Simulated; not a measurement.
This input for ThGe2 in the ZrSi2-type structure was spoiled on purpose:

```yaml
crystal:
  lattice:
    - [2.0883143011, -8.4526758352, 0.0]
    - [2.0883143011, 8.4526758352, 0.0]
    - [0.0, 0.0, 4.0289108654]
  atoms:
    - { symbol: Th, position: [0.607641852, 0.392358148, 0.25] }
    - { symbol: Th, position: [0.392358148, 0.607641852, 0.75] }
    - { symbol: Ge, position: [0.9514985315, 0.0485014685, 0.25] }
    - { symbol: Ge, position: [0.0485014685, 0.9514985315, 0.75] }
    - { symbol: Ge, position: [0.2489652415, 0.7510347585, 0.25] }
    - { symbol: Ge, position: [0.7510347585, 0.2489652415, 0.75] }
basis:
  ecutwfc: 420
  ecutrho_ratio: 4
kpoints:
  mp_grid: { grid: [8, 8, 8] }
hamiltonian:
  xc: pbe
scf:
  occupations: { method: gaussian, width: 0.05 }
  max_iter: 60
output:
  forces: true
  stress: true
total_charge: 0.5
```

Launched as:
```sh
dft run input.yaml --threads 4 --pin off --max-ram 6144MiB --backend cpu --events-out ev --progress --plain --runs-dir out
```

**Question.** What is wrong with it?

**Answer.** A charge that the system can't hold. Against the sound input: total_charge: 0.5 (the cap on iterations is only a precaution).

What the program printed:

```
SCF iter   1: F=—  HF=-43657.364092 eV  |F-HF|=—  |Δ(HF+E_count)|=         —  Δρ=2.04e-2  dr2=5.12e-1  ethr=1.77e-3  ⟨swp⟩=5.2  Hψ=17227  notcnv=0
SCF iter   2: F=—  HF=-43657.206408 eV  |F-HF|=—  |Δ(HF+E_count)|=   1.58e-1  Δρ=8.73e-3  dr2=1.27e-1  ethr=6.44e-4  ⟨swp⟩=3.0  Hψ=10434  notcnv=0  defer=185
SCF iter   3: F=—  HF=-43657.160850 eV  |F-HF|=—  |Δ(HF+E_count)|=   4.56e-2  Δρ=3.85e-3  dr2=2.94e-2  ethr=1.59e-4  ⟨swp⟩=3.5  Hψ=9039  notcnv=0  defer=185
SCF iter   4: F=—  HF=-43657.152084 eV  |F-HF|=—  |Δ(HF+E_count)|=   8.77e-3  Δρ=8.36e-4  dr2=2.67e-3  ethr=3.70e-5  ⟨swp⟩=2.1  Hψ=8993  notcnv=0  defer=185
SCF iter   5: F=—  HF=-43657.151931 eV  |F-HF|=—  |Δ(HF+E_count)|=   1.54e-4  Δρ=1.86e-4  dr2=2.26e-4  ethr=3.35e-6  ⟨swp⟩=2.2  Hψ=5991  notcnv=0  defer=185
SCF iter   6: F=—  HF=-43657.151919 eV  |F-HF|=—  |Δ(HF+E_count)|=   1.20e-5  Δρ=9.34e-5  dr2=1.45e-5  ethr=2.84e-7  ⟨swp⟩=2.0  Hψ=7560  notcnv=0  defer=185
SCF iter   7: F=—  HF=-43657.151946 eV  |F-HF|=—  |Δ(HF+E_count)|=   2.75e-5  Δρ=4.10e-5  dr2=3.19e-6  ethr=1.82e-8  ⟨swp⟩=2.0  Hψ=8801  notcnv=0  defer=185
SCF iter   8: F=—  HF=-43657.151946 eV  |F-HF|=—  |Δ(HF+E_count)|=   5.74e-7  Δρ=1.37e-5  dr2=3.74e-7  ethr=4.02e-9  ⟨swp⟩=2.0  Hψ=8611  notcnv=0  defer=185
SCF iter   9: F=-43657.151946 eV  HF=-43657.151946 eV  |F-HF|=9.09e-9  |Δ(HF+E_count)|=   1.75e-7  Δρ=3.09e-6  dr2=2.04e-8  ethr=1.79e-10  ⟨swp⟩=4.8  Hψ=17969  notcnv=0
```

```
SCF 1 converged in 9 iterations: F = -43657.151946 eV  dr2 = 2.04e-8
SCF converged after 9 iterations
Free energy (F): -43657.151946 eV
E sigma→0 (E₀):  -43657.150913 eV
Entropy (-TS):   -0.002066 eV (-0.344 meV/atom)
Fermi energy:    12.410202 eV
--- Forces (eV/Å), atoms counted from 1 ---
  atom   1  Th     0.00000000     0.00768806     0.00000000
  atom   2  Th     0.00000000    -0.00768806     0.00000000
  atom   3  Ge     0.00000000    -0.06372041     0.00000000
  atom   4  Ge     0.00000000     0.06372041     0.00000000
  atom   5  Ge     0.00000000     0.05407971     0.00000000
  atom   6  Ge     0.00000000    -0.05407971     0.00000000
--- Stress (GPa, compression-positive) ---
        2.617195       0.000000       0.000000
        0.000000       3.122172       0.000000
        0.000000       0.000000       2.183491
  P = ⅓ Tr σ = 2.6410 GPa (26.410 kbar)
```

The run converged all the same, so nothing but a comparison shows the fault. The net charge is balanced by a uniform background. Cost: 15 s on 4 threads of Intel(R) Xeon(R) Platinum 8175M CPU @ 2.50GHz (Skylake/Cascade Lake), on a shared host, peak memory 0.87 GiB. The run before the change (PBE, 420 eV, 8×8×8 mesh) gave:

```tsv
run	P (GPa)	gap on the mesh (eV)	cell moment (μB)	largest force component (eV/Å)
sound	0.0	metal	–	0.003
spoiled	2.6	metal	–	0.064
```

The start was a prototype's sites filled with these elements, not a measured cell.
